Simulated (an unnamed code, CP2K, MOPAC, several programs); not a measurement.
Energy against volume for ZnHgO2, ordered on the zincblende lattice (P-4m2) with 4 atoms a cell, at fixed shape and fractional coordinates, computed by several methods (PBE and r2SCAN, where shown, with plane waves in the unnamed code); the cell shown is that of r2SCAN. With free coordinates or axes held, a curve is too stiff, and on another method's shape its minimum isn't the method's own volume. The symmetry is P-4m2 (No. 115, tetragonal); a = 3.326 Å, c = 5.193 Å in the conventional setting, 14.37 Å³ an atom. Around Zn lie 4 O at 1.97 Å; around O lie 2 Zn at 1.97 Å and 2 Hg at 2.27 Å; around Hg lie 4 O at 2.27 Å. No spin polarisation and no zero-point or thermal motion; the cell was built from a prototype and may be hypothetical. Energies count from each curve's lowest point; fits are third-order Birch-Murnaghan.

```cif
data_structure
_symmetry_space_group_name_H-M 'P 1'
_symmetry_Int_Tables_number 1
_cell_length_a 3.3264
_cell_length_b 3.3264
_cell_length_c 5.1931
_cell_angle_alpha 90.000
_cell_angle_beta 90.000
_cell_angle_gamma 90.000
_cell_volume 57.46
loop_
_atom_site_label
_atom_site_type_symbol
_atom_site_fract_x
_atom_site_fract_y
_atom_site_fract_z
_atom_site_occupancy
Zn1 Zn 0.00000 0.00000 0.00000 1
O1 O 0.00000 0.50000 0.20343 1
Hg1 Hg 0.50000 0.50000 0.50000 1
O2 O 0.50000 0.00000 0.79657 1
```

PBE/SZV (CP2K), on the shape of the cell shown:
```
V (Å³/atom)  E (meV/atom)
     12.641        291.88
     13.503        133.95
     14.365         44.63
     15.227          4.79
     16.089          0.00
```
V₀ = 15.79 Å³ an atom and B₀ = 96 GPa. The lowest point lies at an end of the range, so the fit is barely bracketed.

**Question.** PM7 (MOPAC), on the shape of the cell shown, as a cluster of 72 atoms at the zone centre, gives
```csv
V (Å³/atom),E (meV/atom)
12.641,34.27
13.503,0.00
14.365,37.02
15.227,131.08
16.089,266.88
```
What equilibrium volume and bulk modulus follow?

**Answer.** V₀ = 13.45 Å³ an atom and B₀ = 212 GPa.

light PBE (260 eV and a coarse mesh), on the shape of the cell shown:
```tsv
V (Å³/atom)	E (meV/atom)
13.216	86.97
13.791	55.31
14.365	5.77
14.940	0.00
15.514	17.57
16.089	32.08
```
The points scatter about the fit by more than 0.3 meV an atom, since at so low a cutoff the number of plane waves jumps with the volume, so no fit is quoted.

r2SCAN, on the shape of its own relaxed cell:
```tsv
V (Å³/atom)	E (meV/atom)
13.503	22.22
13.934	5.25
14.365	0.00
14.796	4.67
15.227	17.68
```
V₀ = 14.37 Å³ an atom and B₀ = 122 GPa.

**Question.** PBE, on the shape of its own relaxed cell, gives
```csv
V (Å³/atom),E (meV/atom)
14.118,19.57
14.568,4.59
15.019,0.00
15.469,4.08
15.920,15.53
```
What equilibrium volume and bulk modulus follow?

**Answer.** V₀ = 15.02 Å³ an atom and B₀ = 103 GPa.

Wall time of the runs, where recorded: PBE single point in the unnamed code (11 runs, 4 atoms), 0.77 to 2.5 s each on 2 threads; r2SCAN single point in the unnamed code (5 runs, 4 atoms), 6.1 to 7.3 s each on 2 threads. They ran on Arm Neoverse V1. Each time covers all that its run computed. The hosts were shared, so the times are rough. The unnamed code was a development build.
